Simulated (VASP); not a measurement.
Here is a VASP 6.6.1 calculation.

INCAR

```
SYSTEM = CsBr
ALGO = Normal
EDIFF = 1E-6
ENCUT = 520
GGA = PE
ISIF = 2
ISMEAR = 1
LASPH = .TRUE.
LCHARG = .TRUE.
LELF = .TRUE.
LREAL = .FALSE.
LVHAR = .TRUE.
LWAVE = .FALSE.
NBANDS = 15
NELM = 80
PREC = Accurate
SIGMA = 0.005
```

The input KPOINTS:

```
k-points
0
G
  5 5 5
  0 0 0
```

The input POSCAR:

```
CsBr
1.0
    0.0000000000      3.6930580636      3.6930580636
    3.6930580636      0.0000000000      3.6930580636
    3.6930580636      3.6930580636      0.0000000000
Cs Br
1 1
Direct
    0.0000000000      0.0000000000      0.0000000000
    0.5000000000      0.5000000000      0.5000000000
```

Potentials or basis: VASP PAW PBE potentials, release 64 (Cs_sv, Br).

Run with:

```console
$ cat potpaw_PBE.64/Cs_sv/POTCAR potpaw_PBE.64/Br/POTCAR > POTCAR
$ mpirun -np 1 vasp_std > vasp.out
```

**Question.** What does it give for the band gap on the k mesh?

**Answer.** 4.27 eV, direct.

**Question.** Predict the pressure.

**Answer.** 0.0 GPa.

Caveat: spin-orbit coupling is left out, which moves the levels of the heavy elements. As with any semilocal functional, this PBE gap is likely too small.

Timing: the PBE single point behind this (2 atoms in its input) took 11 s of wall time on one MPI rank of AMD EPYC 9R45 (Zen 5). The host was shared with other jobs, which can slow a run.
